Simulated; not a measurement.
# LuRu2Si2 (ThCr2Si2 type): zero-pressure volume and bulk modulus with RPBE

An exercise on one series of results from a longer session: the logs are not shown, and one member is left open.

Computed with an electronic-structure code (DFT RPBE, scalar-relativistic, plane waves, PAW, unless a step's input says otherwise).

3 further runs of the same task are left out: 1 for a known fault of the program, 1 that didn't finish, 1 set aside as unsound or not needed. Runs told in other sessions of the task aren't counted.

### Starting point

The structure is tetragonal, space group I4/mmm (No. 139). Conventional cell: a = 4.131 Å, b = 4.131 Å, c = 9.412 Å, α = 90.00°, β = 90.00°, γ = 90.00°. Lu (site symmetry 4/mmm) is surrounded by 8 Ru at 3.13 Å and 10 Si at 3.16 to 3.49 Å. Ru (site symmetry -4m2) has 4 Si at 2.36 Å in its first shell of neighbours. Si (site symmetry 4mm) is surrounded by 4 Ru at 2.36 Å and 1 Si at 2.43 Å and 5 Lu at 3.16 to 3.49 Å.

Structure file:

```cif
data_structure
_symmetry_space_group_name_H-M 'I4/mmm'
_symmetry_Int_Tables_number 139
_cell_length_a 4.1308
_cell_length_b 4.1308
_cell_length_c 9.4118
_cell_angle_alpha 90.000
_cell_angle_beta 90.000
_cell_angle_gamma 90.000
_cell_volume 160.60
loop_
_atom_site_label
_atom_site_type_symbol
_atom_site_symmetry_multiplicity
_atom_site_Wyckoff_symbol
_atom_site_fract_x
_atom_site_fract_y
_atom_site_fract_z
_atom_site_occupancy
Lu1 Lu 2 a 0.00000 0.00000 0.00000 1
Ru1 Ru 4 d 0.00000 0.50000 0.25000 1
Si1 Si 4 e 0.00000 0.00000 0.37100 1
```

At PBE, an earlier run found 3.22 GPa for this cell of 16.060 Å³/atom (8×8×8 mesh), a metal on this mesh. The cell is compressed at this level.

The first run:

File input.yaml:

```yaml
crystal:
  lattice:
    - [-2.0654085477, 2.0654085477, 4.7059099656]
    - [2.0654085477, -2.0654085477, 4.7059099656]
    - [2.0654085477, 2.0654085477, -4.7059099656]
  atoms:
    - { symbol: Lu, position: [0.0, 0.0, 0.0] }
    - { symbol: Ru, position: [0.75, 0.25, 0.5] }
    - { symbol: Ru, position: [0.25, 0.75, 0.5] }
    - { symbol: Si, position: [0.3710023568, 0.3710023568, 0.0] }
    - { symbol: Si, position: [0.6289976432, 0.6289976432, 0.0] }
basis:
  ecutwfc: 420
  ecutrho_ratio: 4
kpoints:
  mp_grid: { grid: [8, 8, 8] }
hamiltonian:
  xc: rpbe
scf:
  occupations: { method: gaussian, width: 0.05 }
output:
  forces: true
  stress: true
  eigenvalues: true
relax:
  f_tol: 0.02
  max_steps: 40
  cell: { stress_tol: 0.2, fix: [volume] }
```

On the command line:

```
> dft run input.yaml --threads 8 --pin off --max-ram 12288MiB --backend cpu --events-out ev --progress --plain --runs-dir out
```

Steps of the session up to this table: At the given cell; Stepping to 16.727 Å³/atom; Stepping to 16.678 Å³/atom; Volume × 0.98 of the new zero; Volume × 1.02 of the new zero; Volume × 0.96 of the new zero; Volume × 1.04 of the new zero.

One table of the session follows, with a row left open; its other results are not shown here.

It belongs to the step «Energy and pressure against volume». 

| volume (Å³/atom) | energy (meV/atom) | pressure (GPa) |
| --- | --- | --- |
| 16.011 | 13.61 | 6.78 |
| 16.344 | 3.27 | 3.20 |
| 16.678 | 0.00 | 0.01 |
| 17.011 | ? | ? |
| 17.345 | 11.63 | -5.37 |

Estimate the missing values for volume (Å³/atom) = 17.011.

Worked estimate for «energy (meV/atom)». A straight line through the neighbours (16.678, 0.00) and (17.345, 11.63) gives 0.00 + (11.63 − 0.00) × (17.011 − 16.678) / (17.345 − 16.678) = 5.81; a parabola fitted to 3 rows on both sides gives 2.78.

As computed: energy (meV/atom): 3.02; pressure (GPa): -2.84. In «energy (meV/atom)» the line misses by +2.79 and the parabola by -0.24.

Wall time of the runs with 5 atoms in the input, where recorded: RPBE fixed-volume relaxation (7 runs), 5.3 to 8 s each; PBE fixed-volume relaxation, 11 s. They ran on 8 threads of Arm Neoverse V2. The times give a sense of scale, and aren't a controlled comparison. The hosts were shared with other jobs. The program was a development build.
